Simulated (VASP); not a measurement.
Input of a VASP 6.6.1 run:

The input INCAR:

```
PREC = Accurate ; ENCUT = 520
EDIFF = 1E-7 ; ISMEAR = 0
SIGMA = 0.05 ; LREAL = F
LASPH = T ; NELM = 100
ALGO = Normal ; ISIF = 2
LWAVE = F ; LCHARG = F
ISPIN = 2 ; MAGMOM = 1 -1 0 0
LORBIT = 11 ; LMAXMIX = 6
LDAU = T ; LDAUTYPE = 2
LDAUL = 3 -1 ; LDAUU = 6 0
LDAUJ = 0 0 ; LDAUPRINT = 1
GGA = PE ; NBANDS = 30
```

Contents of KPOINTS:

```
Automatic mesh
0
Gamma
  7 7 7
```

POSCAR

```
CeO
1.0
    2.4259607300      2.4259607300      4.8519214600
    2.4259607300     -2.4259607300      0.0000000000
    2.4259607300      2.4259607300      0.0000000000
Ce O
2 2
Direct
    0.5000000000      0.0000000000      0.5000000000
    0.0000000000      0.5000000000      0.5000000000
    0.0000000000      0.0000000000      0.0000000000
    0.5000000000      0.5000000000      0.0000000000
```

Potentials or basis: VASP PAW PBE potentials, release 64 (Ce, O).

Command:

```console
$ cat potpaw_PBE.64/Ce/POTCAR potpaw_PBE.64/O/POTCAR > POTCAR
$ mpirun -np 1 vasp_std > vasp.out
```

Task: Estimate the pressure.

Result: 20.3 GPa.

Task: Predict the net moment.

Result: 0.00 μB per cell.

Task: Predict the band gap on the k mesh.

Result: None (metal or under the smearing width).

Stress tensor (GPa, compression positive):
```
20.34  0.00  0.00
 0.00 20.34  0.00
 0.00  0.00 20.19
```

Caveat: the magnetic or orbital state may not be the lowest; spin-orbit coupling is left out, which moves the levels of the heavy elements. The state reached can hang on the start; a lower one may exist.

Run time: the PBE+U single point behind this (4 atoms in its input) took 3.1 min (wall time) on one MPI rank of Intel Xeon 6975P-C (Granite Rapids). The host was shared, so the time is rough.
